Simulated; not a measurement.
The calculation used an electronic-structure code, DFT PBE, scalar-relativistic, plane waves, PAW. All cells share a 420 eV cutoff and Γ-centred k meshes spaced at most about 0.3 Å⁻¹ (2π included). No spin polarisation in the final relaxations.

Temperature and zero-point effects are left out.

Two relaxed structures of La3YO6:

A.

```xyz
10
Lattice="3.8800 0.0000 0.0000 -1.9400 3.3602 0.0000 0.0000 0.0000 12.2273" Properties=species:S:1:pos:R:3 pbc="T T T"
La    1.9400    1.1201    4.5518
La    1.9400    1.1201   10.8630
La    0.0000    2.2401    7.6718
Y     0.0000    2.2401    1.5725
O     1.9400    1.1201    2.0438
O     1.9400    1.1201    8.3004
O     0.0000    2.2401    3.8053
O     0.0000    2.2401   10.1157
O     0.0000    0.0000    0.0779
O     0.0000    0.0000    6.0205
```

B.

```xyz
10
Lattice="6.2727 0.0000 0.0000 -3.1363 5.4323 0.0000 0.0000 0.0000 6.4608" Properties=species:S:1:pos:R:3 pbc="T T T"
La    0.0000    3.6215    0.0000
La    3.1363    1.8108    0.0000
La    3.1363    1.8108    3.2304
Y     0.0000    3.6215    3.2304
O     1.5322    2.7369    4.7996
O     1.5322    2.7369    1.6612
O     0.0000    5.3908    4.7996
O     0.0000    5.3908    1.6612
O    -1.5322    2.7369    4.7996
O    -1.5322    2.7369    1.6612
```

**Question.** Which is lower in energy, and by how much?

**Answer.** A is lower, by 197 meV/atom. A has space group P3m1 (No. 156), 15.9 Å³/atom and a gap of 3.90 eV on its mesh; B has space group P-6m2 (No. 187), 22.0 Å³/atom and a gap of 1.65 eV. Counting O atoms around La and Y (those within 1.25 times the shortest such distance or 1.15 times the sum of covalent radii; a plus sign parts nearer from farther groups; a slash parts the counts of unlike sites), A has La 4+3/7, Y 4+3 and B has La 6, Y 6. The denser one is the lower, and pressure would at first widen the difference. Both come from invented guesses.

Kohn–Sham gaps at this level usually fall short of measured ones. Cells relaxed within their symmetry can be saddle points.

Timing: of two of the runs behind this (PBE cell relaxation; inputs of 10 atoms), the shorter took 43 s of wall time and the longer 67 s, on one thread of Intel Xeon Platinum 8488C (Sapphire Rapids). Launch command: `dft run input.yaml --threads 1 --pin off --max-ram 2560MiB --backend cpu --events-out ev --progress --plain --runs-dir out`. The hosts were shared, so the times are rough. The program was a development build.
